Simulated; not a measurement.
# CdGeP2: the cost of one run

Program: an electronic-structure code. Level of theory: DFT PBE, scalar-relativistic, plane waves, PAW. These are calculated values, not measurements.

### 1 The system as given

The structure is tetragonal, space group P4/mmm (No. 123). The conventional cell has a = 3.641 Å, b = 3.641 Å, c = 5.149 Å, α = 90.00°, β = 90.00°, γ = 90.00°. Cd (site symmetry 4/mmm) is surrounded by 6 P at 2.57 Å. Ge (site symmetry 4/mmm) is surrounded by 6 P at 2.57 Å. P (site symmetry 4/mmm) is surrounded by 4 Cd at 2.57 Å and 2 Ge at 2.57 Å. Around P (site symmetry 4/mmm) lie 4 Ge at 2.57 Å and 2 Cd at 2.57 Å.

Coordinates:

```
Cd Ge P
1.0
     3.64108    0.00000    0.00000
     0.00000    3.64108    0.00000
     0.00000    0.00000    5.14926
Cd Ge P
1 1 2
Cartesian
  1.8205 1.8205 2.5746
  0.0000 0.0000 0.0000
  0.0000 0.0000 2.5746
  1.8205 1.8205 0.0000
```

Recipe of the guess: ordered mixture on the cation sites of rock salt (P4/mmm, No. 123). Its size is a rough estimate.

### 2 A first look at the guess

Contents of input.yaml:

```yaml
crystal:
  lattice:
    - [3.64107981, 0.0, 0.0]
    - [0.0, 3.64107981, 0.0]
    - [0.0, 0.0, 5.14926445]
  atoms:
    - { symbol: Cd, position: [0.5, 0.5, 0.5] }
    - { symbol: Ge, position: [0.0, 0.0, 0.0] }
    - { symbol: P, position: [0.0, 0.0, 0.5] }
    - { symbol: P, position: [0.5, 0.5, 0.0] }
basis:
  ecutwfc: 420
kpoints:
  mp_grid: { grid: [6, 6, 4] }
hamiltonian:
  xc: pbe
scf:
  occupations: { method: gaussian, width: 0.1 }
  lower_state_search: "off"
output:
  forces: true
  stress: true
  eigenvalues: true
```

Command:

```
$ dft run input.yaml --threads 1 --pin off --max-ram 2048MiB --backend cpu --events-out ev --progress --plain --runs-dir out
```

What time and memory should one allow on 1 thread of AMD EPYC 7R13 (Zen 3), shared host?

About 2.5 s, with a peak of 0.47 GiB.
